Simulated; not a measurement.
Stability checks on a candidate for P₂O₅

The cell was found from a structure generator's guess, not taken from experiment.

All numbers below come from DFT PBE, scalar-relativistic, plane waves, PAW. Cutoff 420 eV, Γ-centred 6×6×4 mesh (7-atom cell), Gaussian smearing of 0.02 eV, no spin polarisation.

Space group C2 (No. 5). a = 8.306 Å, b = 4.481 Å, c = 6.388 Å, α = 90.00°, β = 119.11°, γ = 90.00°
```csv
atom,site,symmetry,x,y,z
P,4c,1,0.7952,0.0099,0.3855
O,4c,1,0.7188,0.8719,0.1508
O,2b,2,0.0000,0.1482,0.5000
O,4c,1,0.1832,0.7942,0.3984
```

The zero of energy is the elements' standard structures at the same level (O₂ as a molecule); no fitted shifts are applied. The references include black phosphorus.

Question: These tests were run: energy against the elements; phonons on a 2×2×1 q mesh. What do they show?

Answer:

| test | result |
| --- | --- |
| energy against the elements | −1.908 eV/atom |
| phonons on a 2×2×1 q mesh | no imaginary mode on the mesh, but the interpolation dips to 76i cm⁻¹ between its points |

It fails none of these tests outright. Whether a mixture of other phases lies lower isn't tested here. Undecided within the accuracy: phonons on a 2×2×1 q mesh.

No dispersion correction is applied, so the spacing and binding between layers, chains or molecules are poorly described. The reference form of P is held partly by dispersion forces, which this level lacks. The run for the phonons used a 6×6×4 k mesh.

Wall-clock times, where recorded: PBE single point (7 atoms), 6.9 s; PBE cell relaxation (7 atoms), 3.9 min; PBE phonon run, 18 min. They ran on one thread of Arm Neoverse V1. Launch command: `dft run input.yaml --threads 1 --pin off --max-ram 2560MiB --backend cpu --events-out ev --progress --plain --runs-dir out`. This isn't a like-for-like benchmark. The hosts were shared, so the times are rough. The program was a development build.
